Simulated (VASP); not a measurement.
Here is a VASP 6.6.1 calculation.

The input INCAR:

```
ALGO = Normal ; EDIFF = 1E-6
ENCUT = 520 ; ISIF = 2
ISMEAR = 1 ; KPAR = 2
LASPH = T ; LCHARG = F
LMIXTAU = T ; LREAL = F
LWAVE = F ; METAGGA = R2SCAN
NELM = 80 ; PREC = Accurate
SIGMA = 0.1
```

File KPOINTS:

```
k-points
0
Gamma
  16 16 5
```

Contents of POSCAR:

```
Sc                                      
1.0
    3.3340598700      0.0000000000      0.0000000000
   -1.6670299400      2.8873805800      0.0000000000
    0.0000000000      0.0000000000     15.9573625896
  Sc            
     6
Direct
     0.0000000000000000    0.0000000000000000    0.0000000000000000
     0.3333330000000032    0.6666669999999968    0.1666666699999979
     0.6666669999999968    0.3333330000000032    0.3333333300000021
     0.0000000000000000    0.0000000000000000    0.5000000000000000
     0.3333330000000032    0.6666669999999968    0.6666666699999979
     0.6666669999999968    0.3333330000000032    0.8333333300000021
```

Potentials or basis: VASP PAW PBE potentials, release 64 (Sc_sv).

Run with:

```bash
$ cat potpaw_PBE.64/Sc_sv/POTCAR > POTCAR
$ mpirun -np 2 vasp_std > vasp.out
```

**Question.** What does it give for the pressure?

**Answer.** -0.8 GPa.

**Question.** Predict the band gap on the k mesh.

**Answer.** None (metal or under the smearing width).

Stress tensor (GPa, compression positive):
```
-1.27  0.00  0.00
 0.00 -1.27  0.00
 0.00  0.00  0.01
```

Caveat: the PAW data sets were made with another functional, which shifts forces and pressure a little.

Run time: the r2SCAN single point behind this (6 atoms in its input) needed 34 min of wall time on 2 MPI ranks of Intel Xeon 6975P-C (Granite Rapids). The host was shared with other jobs.
